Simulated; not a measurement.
All numbers below come from DFT PBE, scalar-relativistic, plane waves, PAW. Settings: cutoff 420 eV, Γ-centred meshes spaced at most about 0.3 Å⁻¹, and about 0.25 Å⁻¹ or finer for metals (2π included), Gaussian smearing. No spin polarisation.

Temperature and zero-point effects are left out.

Two forms of SbS3 were relaxed alike.

A.

```xyz
4
Lattice="0.0000 3.3418 3.3418 3.3418 0.0000 3.3418 3.3418 3.3418 0.0000" Properties=species:S:1:pos:R:3 pbc="T T T"
Sb    0.0000    0.0000    0.0000
S     1.6709    1.6709    1.6709
S     5.0126    5.0126    5.0126
S     3.3418    3.3418    3.3418
```

B.

```xyz
4
Lattice="-1.8485 1.8485 6.1576 1.8485 -1.8485 6.1576 1.8485 1.8485 -6.1576" Properties=species:S:1:pos:R:3 pbc="T T T"
Sb    0.0000    0.0000    0.0000
S     0.0000    0.0000    6.1576
S     1.8485    0.0000    3.0788
S     0.0000    1.8485    3.0788
```

Question: Which would you expect to be lower, and how large is the difference?

Answer: B is lower, by 148 meV/atom. A has the BiF3 (D0_3) type, space group Fm-3m (No. 225), 18.7 Å³/atom and no gap on its mesh; B has space group I4/mmm (No. 139), 21.0 Å³/atom and no gap. Counting S atoms around Sb (those within 1.25 times the shortest such distance or 1.15 times the sum of covalent radii, 1.27 where that leaves under three; a plus sign parts nearer from farther groups; the shortest distance is added where it exceeds 1.18 times the sum of covalent radii), A has Sb 8+6 from 2.9 Å and B has Sb 4. Even the lower one lies +0.43 eV/atom against the reference forms of the elements (uncorrected), so neither is stable at this level. In A, Sb has 8 S at 2.89 Å and 6 S at 3.34 Å; around S on a site of symmetry -43m lie 4 S at 2.89 Å, 4 Sb at 2.89 Å and 6 S at 3.34 Å; S on a site of symmetry m-3m is surrounded by 8 S at 2.89 Å and 6 Sb at 3.34 Å. In B, Sb is surrounded by 4 S at 2.61 Å; S on a site of symmetry 4/mmm is surrounded by 4 Sb at 2.61 Å; S on a site of symmetry -4m2 has 4 S at 2.61 Å. Both come from invented guesses. The lowest form computed isn't among them: it has space group Im-3m (No. 229), 20.9 Å³/atom and lies 151 meV/atom below the best shown.

No dispersion correction is applied, so the spacing and binding between layers, chains or molecules are poorly described (I4/mmm), and this can change margins and order among such cells. These runs have no spin–orbit coupling, which can matter for Sb. In Fm-3m, I4/mmm an odd number of electrons in the primitive cell allows no gap without spin; a larger cell or a magnetic state could open one. Cells relaxed within their symmetry can be saddle points. Some candidate types were left out of the draw beforehand, so a known form may be missing.
